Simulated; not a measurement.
**Relaxing AgBr in the zincblende type**

First guess:

```xyz
2
Lattice="0.0000 3.0290 3.0290 3.0290 0.0000 3.0290 3.0290 3.0290 0.0000" Properties=species:S:1:pos:R:3 pbc="T T T"
Ag    0.0000    0.0000    0.0000
Br    1.5145    1.5145    1.5145
```

Method: DFT, PBE, PAW with the program's default frozen-core files, scalar-relativistic.

Cell and atoms relax within the symmetry of the start on a 10×10×10 k mesh with 0.05 eV Fermi–Dirac smearing.

The start is built from a prototype, known or not as a phase of this compound; the cutoff is 420 eV.

Problem. What is the pressure of the first guess?

Solution. 4.73 GPa.

Problem. What does it relax to?

Solution. a = 6.313 Å, b = 6.313 Å, c = 6.313 Å, α = 90.00°, β = 90.00°, γ = 90.00° (conventional cell), 31.45 Å³ per atom:
```xyz
2
Lattice="0.0000 3.1565 3.1565 3.1565 0.0000 3.1565 3.1565 3.1565 0.0000" Properties=species:S:1:pos:R:3 pbc="T T T"
Ag    0.0000    0.0000    0.0000
Br    1.5783    1.5783    1.5783
```

Problem. How much energy does the relaxation release?

Solution. 47 meV/atom.

Run time: the run behind this (2 atoms in its input) took 16 s of wall time on one thread (processor not recorded). The program was a development build.
